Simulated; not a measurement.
Two free-standing sheets computed with a plane-wave code: CCl (chair-type functionalised monolayer, relaxed with r2SCAN, a = 2.905 Å); ZnF2 (2H monolayer, relaxed with r2SCAN, a = 2.944 Å). These are one-electron levels of isolated sheets against the vacuum level; interface dipoles and quasiparticle corrections are left out. No spin polarisation and no zero-point or thermal terms; whether a cell exists isn't addressed.

```
 level  CCl valence top (eV)  CCl conduction bottom (eV)  ZnF2 valence top (eV)  ZnF2 conduction bottom (eV)
r2SCAN                 -4.10                       -2.34                 -10.42                        -5.86
 HSE06                 -4.63                       -1.81                 -11.61                        -5.50
  PBE0                 -5.01                       -1.45                 -12.03                        -5.16
```

**Work out the band offsets of the pair with HSE06.** Valence offset: -4.63 − (-11.61) = 6.98 eV, with CCl on top. Conduction offset: |-1.81 − (-5.50)| = 3.69 eV, with ZnF2 lower.

**Which type of alignment is that, and where do carriers collect?** Type III: the conduction bottom of ZnF2 lies 0.87 eV below the valence top of CCl, so charge would flow and shift the levels. All levels in the table give this type.

**What is the lattice mismatch?** (2.944 − 2.905)/2.905 = +1.3 %, small enough for a commensurate stack with little strain.

**Do the edges of CCl straddle the water redox levels at pH 0, −4.44 and −5.67 eV?** The conduction bottom, -1.81 eV, lies 2.63 eV above H⁺/H₂, and the valence top, -4.63 eV, 1.04 eV above O₂/H₂O: no.

Wall time of the runs with 3 to 4 atoms in the input: PBE band structure (2 runs), 2.9 to 6.5 s each; r2SCAN single point (2 runs), 4.8 to 15 s each; r2SCAN relaxation (2 runs), 19 to 38 s each; PBE relaxation (2 runs), 11 to 55 s each; PBE0 single point (2 runs), 79 s to 3.1 min each; HSE06 single point (2 runs), 78 s to 3.2 min each. They ran on 4 threads of Arm Neoverse N1 or Arm Neoverse V1. The times give a sense of scale, and aren't a controlled comparison. The hosts were shared, and the program was a development build.
